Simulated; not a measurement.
# Structure search for Si2WC3

Computed with DFT PBE, scalar-relativistic, plane waves, PAW. Settings: cutoff 420 eV, Γ-centred meshes spaced at most about 0.3 Å⁻¹, and about 0.25 Å⁻¹ or finer for metals (2π included), Gaussian smearing. No spin polarisation.

Energies over the elements count from the elements' standard structures at the same level, with no fitted energy shifts.

All energies are static (0 K, no zero-point motion). Larger cells and other orderings weren't all tried, so the list isn't exhaustive. Spin–orbit coupling, which can matter for W, is left out. Kohn–Sham gaps at this level usually fall short of measured ones. The reference form of C is held partly by dispersion forces, which this level lacks.

Invented guesses were relaxed alike, and ends that match in structure were merged. ΔE counts from the first row. Coordination counts C atoms around Si and W (those within 1.25 times the shortest such distance or 1.15 times the sum of covalent radii; a plus sign parts nearer from farther groups). The ends were matched against large subsets of the Crystallography Open Database and the Materials Project, so a missing match doesn't prove that a structure is unreported.

```tsv
#	reached from	type and space group	atoms	Å³/atom	coordination	ΔE (meV/atom)	gap on mesh (eV)	in databases
1	a cell proposed by chemical analogy	P3m1 (No. 156)	6	10.6	Si 4, W 3+3	0	0.76	no match
2	a cell proposed by chemical analogy	Cmc2_1 (No. 36)	12	11.2	Si 4, W 4+1	167	0.00	no match
3	a cell proposed by chemical analogy	Imm2 (No. 44)	6	11.4	Si 4, W 4	179	0.00	no match
```

The lowest: Space group P3m1 (No. 156), trigonal, a = 3.014 Å, c = 8.089 Å. Si on its first site is surrounded by 4 C at 1.84–1.94 Å and 1 W at 2.47 Å; Si on its second site has 4 C at 1.83–1.88 Å; around W lie 3 C at 2.14 Å, 3 C at 2.38 Å and 1 Si at 2.47 Å; around C on its first site lie 3 Si at 1.94 Å and 3 W at 2.38 Å; C on its second site is surrounded by 4 Si at 1.84–1.88 Å; 1 more site not described. Its energy over the elements is +0.138 eV/atom. A positive value: parting into the elements would lower its energy. An observed structure of this formula, if there is one, may be missing.

```cif
data_structure
_symmetry_space_group_name_H-M 'P3m1'
_symmetry_Int_Tables_number 156
_cell_length_a 3.0139
_cell_length_b 3.0139
_cell_length_c 8.0890
_cell_angle_alpha 90.000
_cell_angle_beta 90.000
_cell_angle_gamma 120.000
_cell_volume 63.63
loop_
_atom_site_label
_atom_site_type_symbol
_atom_site_symmetry_multiplicity
_atom_site_Wyckoff_symbol
_atom_site_fract_x
_atom_site_fract_y
_atom_site_fract_z
_atom_site_occupancy
Si1 Si 1 a 0.00000 0.00000 0.89798 1
Si2 Si 1 b 0.33333 0.66667 0.58313 1
W1 W 1 a 0.00000 0.00000 0.20305 1
C1 C 1 b 0.33333 0.66667 0.00311 1
C2 C 1 a 0.00000 0.00000 0.67062 1
C3 C 1 b 0.33333 0.66667 0.35710 1
```

The second: Space group Cmc2_1 (No. 36), orthorhombic, a = 9.830 Å, b = 5.661 Å, c = 4.826 Å. Si is surrounded by 4 C at 1.86–1.91 Å and 1 W at 2.88 Å; W has 3 C at 2.08 Å, 1 C at 2.24 Å, 1 C at 2.64 Å, 2 Si at 2.88 Å and 2 W at 2.96 Å; around C on a site of symmetry 1 lie 3 Si at 1.86–1.88 Å and 1 W at 2.08 Å; C on a site of symmetry m has 2 Si at 1.91 Å, 1 W at 2.08 Å and 1 W at 2.24 Å. Counting C atoms around Si and W, the first has Si 4, W 3+3 and the second has Si 4, W 4+1. Cells relaxed within their symmetry can be saddle points. Some types were kept out of the candidates beforehand, so the set may lack a known form.
